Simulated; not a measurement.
Input

```yaml
crystal:
  lattice:
    - [0.0, 2.465578692, 2.465578692]
    - [2.465578692, 0.0, 2.465578692]
    - [2.465578692, 2.465578692, 0.0]
  atoms:
    - { symbol: Ni, position: [0.125, 0.125, 0.125], spin: 0.849 }
    - { symbol: Ni, position: [0.875, 0.875, 0.875], spin: 0.849 }
hamiltonian:
  xc: revpbe
  pseudopotentials:
    kind: paw
    paw:
      Ni: "pseudopotentials/Ni.paw"
basis:
  ecutwfc: 420
  fft_grid_basis: typed
kpoints:
  mp_grid: { grid: [12, 12, 12], shift: [0, 0, 0] }
magnetization:
  spin_polarized: true
scf:
  occupations: { method: fermi_dirac, width: 0.05 }
  lower_state_search: "off"
output:
  stress: true
```

Terminal output

```
Engine: dft, aarch64-unknown-linux-gnu
Pseudopotentials: kind: paw
Pseudopotential: Ni, paw, valence charge 18, recommended cutoff 420 eV (normal) 
Functional definition: revPBE
  parameter kappa = 1.245
  parameter beta = 0.06672455060314922
  exchange = pbe_x(kappa = kappa, mu = beta*pi^2/3)
  correlation = pbe_c(beta = beta)
Crystal: 2 atoms, lattice volume = 29.977 Å³
Basis set: ecut = 420 eV, 561 PW (Γ)
Bands: 23, of which v1, the nominal top of the filled ones, is band 18 counted from 1 (17 counted from 0)
Symmetry: 48 space group operations
Space group: Fd-3m (ITA 227), of the structure as read, at distance tolerance 3.1e-5 Å
Magnetic group: BNS 227.128 (UNI 1630), of the structure as read, at distance tolerance 3.1e-5 Å
k-points: 72 of 1728
Non-local potential: Ni, projectors of the file, l = 0: 3, l = 1: 2, l = 2: 3, l = 3: 1
PAW form: soft (Blöchl's): semilocal exchange-correlation on the pseudo side does not see the compensation charge
PAW frozen core: Ni, regenerated for the run's functional, and the local potential with it (the file was generated under x = pbe(κ = 0.804, μ = 0.2195149727645171), c = pbe(β = 0.06672455060314922))
PAW one-centre angular grid: Ni, 590 points (default); XC on 64 Gauss nodes
Initial density: superposition of atomic densities (chi_scale 0.1, normalization cell)
Starting moments: Σ|m| = 1.698 μB on 2 of 2 sites
Initial wavefunctions: pseudopotential atomic-orbital guess
Functional: x = revpbe(κ = 1.245, μ = 0.2195149727645171), c = pbe(β = 0.06672455060314922)
SCF iter   1: F=—  HF=-11684.587513 eV  |F-HF|=—  |Δ(HF+E_count)|=         —  Δρ=6.40e-2 (↑5.87e-2 ↓6.40e-2)  dr2=3.24e0  dr2_m=1.36e-2  M=1.376 μB ∫|m|=1.401 μB  β_m=0.30  ethr=3.10e-3  ⟨swp⟩=5.6  Hψ=12868  notcnv=0
spin=Collinear: Kerker preconditioning applied to the charge; magnetization (m = ρ↑ − ρ↓) channel mixes plain (no charge-response kernel on spin).
SCF iter   2: F=—  HF=-11684.238545 eV  |F-HF|=—  |Δ(HF+E_count)|=   3.49e-1  Δρ=1.83e-2 (↑1.83e-2 ↓1.59e-2)  dr2=3.57e-1  dr2_m=1.84e-2  M=1.477 μB ∫|m|=1.542 μB  β_m=1.00  ethr=3.10e-3  ⟨swp⟩=2.1  Hψ=6461  notcnv=0  defer=16
SCF iter   3: F=—  HF=-11684.187013 eV  |F-HF|=—  |Δ(HF+E_count)|=   5.15e-2  Δρ=1.44e-2 (↑1.44e-2 ↓1.10e-2)  dr2=2.50e-1  dr2_m=3.95e-3  M=1.471 μB ∫|m|=1.603 μB  β_m=1.00  ethr=9.93e-4  ⟨swp⟩=2.0  Hψ=4292  notcnv=0  defer=16
SCF iter   4: F=—  HF=-11684.079124 eV  |F-HF|=—  |Δ(HF+E_count)|=   1.08e-1  Δρ=1.51e-2 (↑5.30e-3 ↓1.51e-2)  dr2=5.66e-2  dr2_m=8.66e-3  M=1.535 μB ∫|m|=1.689 μB  β_m=1.00  ethr=6.93e-4  ⟨swp⟩=3.0  Hψ=5777  notcnv=0  defer=16
SCF iter   5: F=—  HF=-11684.098875 eV  |F-HF|=—  |Δ(HF+E_count)|=   1.98e-2  Δρ=8.73e-3 (↑5.99e-3 ↓8.73e-3)  dr2=3.36e-2  dr2_m=6.25e-4  M=1.548 μB ∫|m|=1.713 μB  β_m=1.00  ethr=1.57e-4  ⟨swp⟩=2.0  Hψ=4659  notcnv=0  defer=16
SCF iter   6: F=—  HF=-11684.111661 eV  |F-HF|=—  |Δ(HF+E_count)|=   1.28e-2  Δρ=1.86e-3 (↑1.86e-3 ↓1.35e-3)  dr2=8.85e-4  dr2_m=5.50e-5  M=1.546 μB ∫|m|=1.720 μB  β_m=0.30  ethr=9.34e-5  ⟨swp⟩=2.5  Hψ=5522  notcnv=0  defer=16
Mixer restart at iter 6: flushing history
spin-set hold released at iteration 6 (site moments contracting): the magnetisation degrees of freedom join the quasi-Newton model from the next iteration; the mixer history was flushed
SCF iter   7: F=—  HF=-11684.117655 eV  |F-HF|=—  |Δ(HF+E_count)|=   5.99e-3  Δρ=1.65e-3 (↑1.65e-3 ↓9.65e-4)  dr2=4.28e-4  dr2_m=2.25e-4  M=1.553 μB ∫|m|=1.729 μB  β_m=0.65  ethr=2.46e-6  ⟨swp⟩=2.0  Hψ=6098  notcnv=0  defer=16
SCF iter   8: F=—  HF=-11684.125362 eV  |F-HF|=—  |Δ(HF+E_count)|=   7.71e-3  Δρ=2.85e-3 (↑2.85e-3 ↓1.81e-3)  dr2=3.96e-3  dr2_m=7.59e-5  M=1.560 μB ∫|m|=1.750 μB  β_m=0.59  ethr=1.19e-6  ⟨swp⟩=2.0  Hψ=6102  notcnv=0  defer=16
SCF iter   9: F=—  HF=-11684.124716 eV  |F-HF|=—  |Δ(HF+E_count)|=   6.47e-4  Δρ=1.26e-3 (↑7.39e-4 ↓1.26e-3)  dr2=5.92e-5  dr2_m=2.57e-4  M=1.571 μB ∫|m|=1.762 μB  β_m=0.74  ethr=1.19e-6  ⟨swp⟩=2.0  Hψ=6433  notcnv=0  defer=16
SCF iter  10: F=—  HF=-11684.124800 eV  |F-HF|=—  |Δ(HF+E_count)|=   8.40e-5  Δρ=1.04e-3 (↑2.03e-4 ↓1.04e-3)  dr2=2.07e-4  dr2_m=5.67e-5  M=1.575 μB ∫|m|=1.768 μB  β_m=0.87  ethr=1.64e-7  ⟨swp⟩=2.1  Hψ=5633  notcnv=0  defer=16
SCF iter  11: F=—  HF=-11684.124790 eV  |F-HF|=—  |Δ(HF+E_count)|=   9.61e-6  Δρ=1.36e-4 (↑9.36e-5 ↓1.36e-4)  dr2=8.80e-6  dr2_m=1.28e-7  M=1.575 μB ∫|m|=1.769 μB  β_m=0.81  ethr=1.64e-7  ⟨swp⟩=2.6  Hψ=5357  notcnv=0  defer=16
SCF iter  12: F=—  HF=-11684.124788 eV  |F-HF|=—  |Δ(HF+E_count)|=   1.55e-6  Δρ=3.12e-5 (↑1.19e-5 ↓3.12e-5)  dr2=3.27e-7  dr2_m=4.01e-8  M=1.575 μB ∫|m|=1.769 μB  β_m=0.90  ethr=2.44e-8  ⟨swp⟩=2.0  Hψ=4696  notcnv=0  defer=16
SCF iter  13: F=-11684.124788 eV  HF=-11684.124788 eV  |F-HF|=2.48e-9  |Δ(HF+E_count)|=   7.61e-8  Δρ=5.57e-6 (↑4.39e-6 ↓5.57e-6)  dr2=3.57e-8  dr2_m=3.31e-10  M=1.575 μB ∫|m|=1.769 μB  ethr=2.78e-10  ⟨swp⟩=3.9  Hψ=10816  notcnv=0
SCF 1 converged in 13 iterations: F = -11684.124788 eV  dr2 = 3.57e-8
SCF converged after 13 iterations
Magnetization: 1.5746 μB (18.7873 up, 17.2127 down)
Absolute magnetization: 1.7702 μB (∫|ρ↑−ρ↓|, with the PAW one-centre terms)
Spin contamination: 0.0200 ħ² per cell (⟨S²⟩ above its minimum at these occupations)
Per-site moments (μB) at R_I (Å): [(0.8252775666926425, 0.8807921851994132), (0.8252775666926424, 0.8807921851994132)]
Free energy (F): -11684.124788 eV
Harris-Foulkes:  -11684.124788 eV  (|F-HF|=2.48e-9)
Internal energy: -11684.099180 eV  (E = F + TS)
E sigma→0 (E₀):  -11684.111984 eV
Entropy (-TS):   -0.025609 eV (-12.804 meV/atom)
Fermi energy:    12.202160 eV
--- Per-component energies (eV) ---
  E_band       = -790.446546
  E_kinetic    = 565.256981
  E_local      = -8622.668176  (includes V_loc(G=0)·N_el)
  E_nonlocal   = 1277.085935
  E_hartree    = 3632.011861
  E_xc         = -167.471198
  E_vxc        = -215.507130  (∫ρ·V_xc dr)
  E_paw        = -3271.675207  (= ΣΔE_a)
  E_vpaw       = -1058.622622  (= ΣTr[D̂ρ^β])
  E_aug_tail   = 0.001174  (compensation charges beyond the density's cutoff)
  E_ewald      = -5096.577587
  E_core_change = -0.062964  (= ΣΔE_core)
  E_smearing   = -0.025609  (= −TS)
  E_closure    = -0.000000  (closes the sum)
  Σ components = -11684.124788   (vs F -11684.124788, Δ=0.00e0)
--- Stress (GPa, compression-positive) ---
       14.462157       0.000000      -0.000000
        0.000000      14.462157       0.000000
        0.000000       0.000000      14.462157
  P = ⅓ Tr σ = 14.4622 GPa (144.622 kbar)
```

Cost: the revPBE equation of state behind this (2 atoms in its input) took 3.4 s (wall time) on 2 threads of Arm Neoverse V1. The host was shared, so the time is rough. The program was a development build.
